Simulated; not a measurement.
# How far is this ZrAs from the hull?

These are results of DFT PBE, scalar-relativistic, plane waves, PAW, not measurements. All cells share a 420 eV cutoff and Γ-centred k meshes spaced at most about 0.3 Å⁻¹ (about 0.25 or finer for metals, 2π included). No spin polarisation.

Energies over the elements count from the elements' standard structures at the same level, with no fitted energy shifts.

All energies are static (0 K, no zero-point motion). The reference form of As is held partly by dispersion forces, which this level lacks.

The competitors are the elements and 5 reference phases of this chemical system (from databases or known types: Zr3As, Zr3As2, Zr7As4, ZrAs, ZrAs2), relaxed at the same level; other known phases may be missing.

The candidate was reached from: close-packed anion layers stacked AB.

```cif
data_structure
_symmetry_space_group_name_H-M 'P6_3/mmc'
_symmetry_Int_Tables_number 194
_cell_length_a 3.8145
_cell_length_b 3.8145
_cell_length_c 6.6646
_cell_angle_alpha 90.000
_cell_angle_beta 90.000
_cell_angle_gamma 120.000
_cell_volume 83.98
loop_
_atom_site_label
_atom_site_type_symbol
_atom_site_symmetry_multiplicity
_atom_site_Wyckoff_symbol
_atom_site_fract_x
_atom_site_fract_y
_atom_site_fract_z
_atom_site_occupancy
Zr1 Zr 2 a 0.00000 0.00000 0.00000 1
As1 As 2 d 0.33333 0.66667 0.75000 1
```

Question: Is it stable, and against what?

Answer: Not the lowest form: another structure of the same formula lies lower. Its formation energy is -1.100 eV/atom. The lowest competing phase at this composition is this:

| phase | space group | source | share of atoms | ΔE_f (eV/atom) |
| --- | --- | --- | --- | --- |
| ZrAs | P6_3/mmc (No. 194) | Materials Project | 1.0000 | -1.167 |

The candidate lies 67 meV/atom above this phase (66 meV/atom from unrounded values). The candidate matches no cell in the subsets of the Crystallography Open Database and the Materials Project at hand. It is metastable at best. Checks: no imaginary mode on a 2×2×1 q mesh. It has the nickel arsenide type.
